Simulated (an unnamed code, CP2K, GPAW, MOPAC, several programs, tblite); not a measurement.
**Many methods on one cell: NaScSe2 (ordering on rocksalt)**

NaScSe2, ordered on the rocksalt lattice (R-3m) with 4 atoms a cell, relaxed with r2SCAN in the unnamed code, was computed with several methods. Space group R-3m (No. 166), trigonal; a = 3.927 Å, c = 20.638 Å in the conventional setting, 22.96 Å³ an atom. Na is surrounded by 6 Se at 2.98 Å; Sc is surrounded by 6 Se at 2.72 Å; Se is surrounded by 3 Sc at 2.72 Å and 3 Na at 2.98 Å. These are computed values for a spin-unpolarised cell that may be hypothetical; none is a measurement.

```
Na Sc Se
1.0
     1.96333    1.13353    6.87932
    -1.96333    1.13353    6.87932
     0.00000   -2.26706    6.87932
Na Sc Se
1 1 2
Direct
  0.00000 0.00000 0.00000
  0.50000 0.50000 0.50000
  0.23988 0.23988 0.23988
  0.76012 0.76012 0.76012
```

Gaps and times are for a single point on this cell; volume and bulk modulus come from each method's own relaxation or energy curve at fixed shape, which is too stiff where a cell has free coordinates or axes. Times are rough, from shared hosts (Arm Neoverse V1), and each method has its own mesh and cell size. A dagger marks a closed or tiny gap in a crystal that DFT finds insulating: a failure of the method or a wrong SCF state. A double dagger marks a value from a curve with shape and coordinates held. PM7 (MOPAC): levels, charges or heat of formation failed a check of plausibility, so no values are given. A star marks a curve whose lowest point is an end point. PM6 (MOPAC), PM7 (MOPAC), GFN1-xTB (tblite), GFN2-xTB (tblite) treat a cluster of cells at its zone centre, which samples few k points: where these miss a band edge, the gap comes out too large for that reason alone. Gaps from k meshes are read at a limited set of points (mesh, symmetry points, PBE's band edges), so each method's own least gap may be somewhat smaller. xTB and the PM methods were fitted mostly to molecules, and can miss a solid's gap by electronvolts. Minimal bases can be far off for gaps. d marks a direct gap, i an indirect one (no mark: not told apart), a dash a value that wasn't computed or didn't pass its checks.

```json
{"method": "light PBE (260 eV and a coarse mesh)", "kind": "light plane-wave", "gap (eV)": "1.26 i", "own volume (Å³/atom)": "–", "bulk modulus (GPa)": "–", "atoms computed": "4", "processor time": "2 s"}
{"method": "PBE", "kind": "semilocal", "gap (eV)": "1.28 i", "own volume (Å³/atom)": "23.40", "bulk modulus (GPa)": "55‡", "atoms computed": "4", "processor time": "11 s"}
{"method": "GFN1-xTB (tblite)", "kind": "tight binding", "gap (eV)": "0.00†", "own volume (Å³/atom)": "20.24*‡", "bulk modulus (GPa)": "40*‡", "atoms computed": "108"}
{"method": "GFN2-xTB (tblite)", "kind": "tight binding", "gap (eV)": "1.98", "own volume (Å³/atom)": "–", "bulk modulus (GPa)": "–", "atoms computed": "108"}
{"method": "PM7 (MOPAC)", "kind": "semi-empirical", "gap (eV)": "–", "own volume (Å³/atom)": "–", "bulk modulus (GPa)": "–", "atoms computed": "108"}
{"method": "r2SCAN", "kind": "semilocal", "gap (eV)": "1.65 i", "own volume (Å³/atom)": "22.96", "bulk modulus (GPa)": "60‡", "atoms computed": "4", "processor time": "29 s"}
{"method": "PBE/SZV (CP2K)", "kind": "small basis", "gap (eV)": "1.18 i", "own volume (Å³/atom)": "23.10‡", "bulk modulus (GPa)": "60‡", "atoms computed": "4"}
{"method": "PBE/single zeta (GPAW)", "kind": "small basis", "gap (eV)": "1.41 i", "own volume (Å³/atom)": "–", "bulk modulus (GPa)": "–", "atoms computed": "4"}
{"method": "PM6 (MOPAC)", "kind": "semi-empirical", "gap (eV)": "2.71", "own volume (Å³/atom)": "–", "bulk modulus (GPa)": "–", "atoms computed": "108"}
{"method": "PBE/DZVP (CP2K)", "kind": "small basis", "gap (eV)": "1.32 i", "own volume (Å³/atom)": "23.55‡", "bulk modulus (GPa)": "56‡", "atoms computed": "4"}
```

Against r2SCAN (1.65 eV) and with closed or daggered gaps left aside, the nearest gap at the points sampled is that of PBE/single zeta (GPAW) (-0.24 eV) and the farthest that of PM6 (MOPAC) (+1.06 eV). r2SCAN is only a yardstick of convenience: semilocal gaps usually lie below measured ones, which GLLB-SC and hybrids aim to mend.

Volumes against r2SCAN's: PBE +1.9 %.

Runs without a result: GLLB-SC (GPAW) (single point, out of time).

The runs are scalar-relativistic, without spin-orbit coupling.
